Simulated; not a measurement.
**GdSi (FeB-type structure)**

Method: r²SCAN, scalar-relativistic; collinear spin; PAW, 500 eV, Γ-centred 4×8×6 mesh, 0.05 eV Gaussian smearing; PAW files: the program's generated set soft_2.

```yaml
crystal:
  lattice:
    - [7.95128, 0.00000, 0.00000]
    - [0.00000, 3.88840, 0.00000]
    - [0.00000, 0.00000, 5.75595]
  atoms:
    - { symbol: Gd, position: [0.82077, 0.25000, 0.11566] }
    - { symbol: Gd, position: [0.32077, 0.25000, 0.38434] }
    - { symbol: Gd, position: [0.17923, 0.75000, 0.88434] }
    - { symbol: Gd, position: [0.67923, 0.75000, 0.61566] }
    - { symbol: Si, position: [0.96602, 0.25000, 0.62118] }
    - { symbol: Si, position: [0.46602, 0.25000, 0.87882] }
    - { symbol: Si, position: [0.03398, 0.75000, 0.37882] }
    - { symbol: Si, position: [0.53398, 0.75000, 0.12118] }
```

The start was a prototype's sites filled with these elements; the Crystallography Open Database holds the compound in this structure.

Magnetic state: ferromagnetic, site spin moments Gd 7.23; Si -0.06 μB.

Cell and atoms are those of this level's equilibrium.

Path: Γ–X–S–Y–Γ–Z–U–R–T–Z | X–U | Y–T | S–R, with Γ = (0.000, 0.000, 0.000), X = (0.500, 0.000, 0.000), S = (0.500, 0.500, 0.000), Y = (0.000, 0.500, 0.000), Z = (0.000, 0.000, 0.500), U = (0.500, 0.000, 0.500), R = (0.500, 0.500, 0.500), T = (0.000, 0.500, 0.500) in reciprocal vectors of the calculation's cell.

Bands as a text map, energy in eV from the Fermi level (dashes), each leg drawn with the same width, + spin up, o spin down, # both:
```
  4.86 |++###o +++ +++#oo ###+ +##+++oooo++ ++++ +##oo #+oo+  ooo+++#++++++
  4.57 |##o    +###o##+++#o####o  ooo# o#o##o##++####oooo  #+o#++#++#o #o##
  4.29 |#o+######oooo    ##oo#o# #    #+  +o# o o    +#  ## #+  ++#o oo +  
  4.00 |+####++oo#   oo ++###++o#     ++ # ++  o++  + o  ++o#+ + + +       
  3.71 |o  #ooo  o    ##oo+# oo#++++++  +      +  +++oo++oo+ #+o#   +  o   
  3.43 |####oooo#++++++++## ###o##+++####++++ #o +   ++o+oo++##+ooo+ +  #  
  3.14 |##+o#oo## + +    ++#####o#######ooo+##o #    o+##oooo o  #    ++ ##
  2.86 |o####+++++++++    ###oo###ooo    #oo  ++ o   +ooo++ooo    +o ++    
  2.57 |#o o#++# +   +++++ #o###oooooo   oo    oo oooo#oo+++++ +  o o  +   
  2.29 |####### +       ++  ######  oo###        oooo oo ##ooo#+++ oo   +  
  2.00 |#oo#ooo#oooooooooo######o########o#o####ooooooo##oooo##ooo#oooooo##
  1.71 |#######o#oooooooooo#####o#######o#o##o#o#oooo##o####o#ooo#ooooooooo
  1.43 |o###oooooo    oooo###oo####ooooooo##oooooo  ooo#ooo##ooooooo   oooo
  1.14 |###oooo#           oo##oo#ooooooo      +o#ooooooooooooo   o#o      
  0.86 |####o o o         o+###+++####   +o     +   # ++#   +     +        
  0.57 |##o#+ +  o       o oo#####   ++++o o     ### +    ++ ++   oo#      
  0.29 |+++####o     ooooo o++++#      ++o  ooooo ++# +  ###+++oooo#+    oo
  0.00 |++-+++++o-ooo-----oo+++-o#-----oo+ooo-----++-#oo-+--ooo-oo--+oooo--
 -0.29 |  +++    o   oooo  #+  + oooooo  ++      +  +   o +++  o   +       
 -0.57 |       ++        o#+o   #o+  ++++  +    +            ++            
 -0.86 | ooo     +       + +  oo +###     + +  + ++++  ##         +++      
 -1.14 |o   oooo+     ++++#  o       oo   o  ++++    +#  ooo   ++++     +++
 -1.43 |ooo o   o++++++++++ #ooo #+++  ooo #+     oooo+++   ooo+++  o+++   
 -1.71 |   oo    o       o#o  ++#o+  ++    +o  ooo   +            oo       
 -2.00 |+++######+ooooo  + o+++#++ooooo++++ +ooo#####  oo#####+ oo ##oooooo
 -2.29 |oo##++++  o  oooo####oo###+    oooooo+++ ++++o#+ ++++ ooo## +   +++
 -2.57 |#+++##o +o+++++++#+#o##o ##+###ooo##+  ++    +  +#####o+++++ +++   
 -2.86 |oo##  +  #       #++#ooo####++++++++            #     +  o         
        Γ    X     S    Y    Γ     Z    U    R     T    ZX    UY    TS    R
```

Problem. By these bands, is it a metal or an insulator, and if it has a gap, where are the band edges on this path?

Solution. A metal: bands cross the Fermi level.

It ran for 110 s on 4 threads of Intel(R) Xeon(R) 6975P-C (Granite Rapids) (shared host), peak memory 3.4 GiB.

Without a U the 4f levels of Gd lie too near the Fermi level, so their share of the states there, and what hangs on it, is overstated. For elements this heavy, spin–orbit coupling would shift levels and gaps; it isn't included here. The run wasn't fully tested for a lower electronic state. Site moments are of spin, integrated over atomic spheres. The moments were started parallel, and the real magnetic order may be another.
